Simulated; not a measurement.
**Field gradients at the nuclei in Ge3N4 under strain**

The cell is a structure deposited in the COD, relaxed with PBE at fixed cell and then changed (z compressed by 3 %, ions relaxed).

```
Ge N
1.0
    -3.43260    3.43260    3.32962
     3.43260   -3.43260    3.32962
     3.43260    3.43260   -3.32962
Ge N
6 8
Direct
  0.25000 0.12267 0.87267
  0.87733 0.25000 0.12733
  0.75000 0.37733 0.62733
  0.62267 0.75000 0.37267
  0.12500 0.87500 0.25000
  0.37500 0.62500 0.75000
  0.54595 0.54490 0.54720
  0.45510 0.50230 0.00104
  0.49770 0.99875 0.95280
  0.00125 0.45405 0.49896
  0.95405 0.50125 0.99896
  0.04490 0.04595 0.04720
  0.00230 0.95510 0.50104
  0.49875 0.99770 0.45280
```

Sites (sets of like atoms) are named by element and the number of their first atom in this list.

All values are calculated (DFT, PBE, plane waves and PAW, scalar-relativistic, 420 eV cutoff, Γ-centred 6×6×6 k-points, Fermi–Dirac smearing 0.02 eV), not measured.

V_zz is the principal component of the electric field gradient with the largest magnitude, η = (V_xx − V_yy)/V_zz and C_Q = eQV_zz/h.

Ge-73: I = 9/2, Q = -196.0 mb; ¹⁴N: I = 1, Q = 20.44 mb. Nuclear quadrupole moments: year-2017 set (Pyykkö).

| site | atoms (order as listed) | first shell | V_xx, V_yy, V_zz (10²¹ V/m²) | η | C_Q (MHz) |
| --- | --- | --- | --- | --- | --- |
| Ge1 | 1, 2, 3, 4 | 4 N at 1.85 Å | -0.17, -0.26, 0.43 | 0.20 | -2.06 |
| Ge5 | 5, 6 | 4 N at 1.85 Å | -1.08, -1.08, 2.17 | 0.00 | -10.3 |
| N | 7, 8, 9, 10, 11, 12, … | 3 Ge at 1.85 Å | 3.94, 4.42, -8.36 | 0.06 | -4.13 |

An axis of threefold or higher order runs through Ge5, so V_zz lies along it and η is zero. At N V_zz stands upright on the plane through its three neighbours (within 1°).

At this changed cell the PBE pressure is 7 GPa.

Cost: the run behind this (14 atoms in its input) took 34 s of wall time on 4 threads of Arm Neoverse V1, with a peak memory of 0.82 GiB. The command was `dft run input.yaml --threads 4 --pin off --max-ram 8192MiB --backend cpu --events-out ev --progress --plain --runs-dir out`. The host was shared with other jobs. The program was a development build.
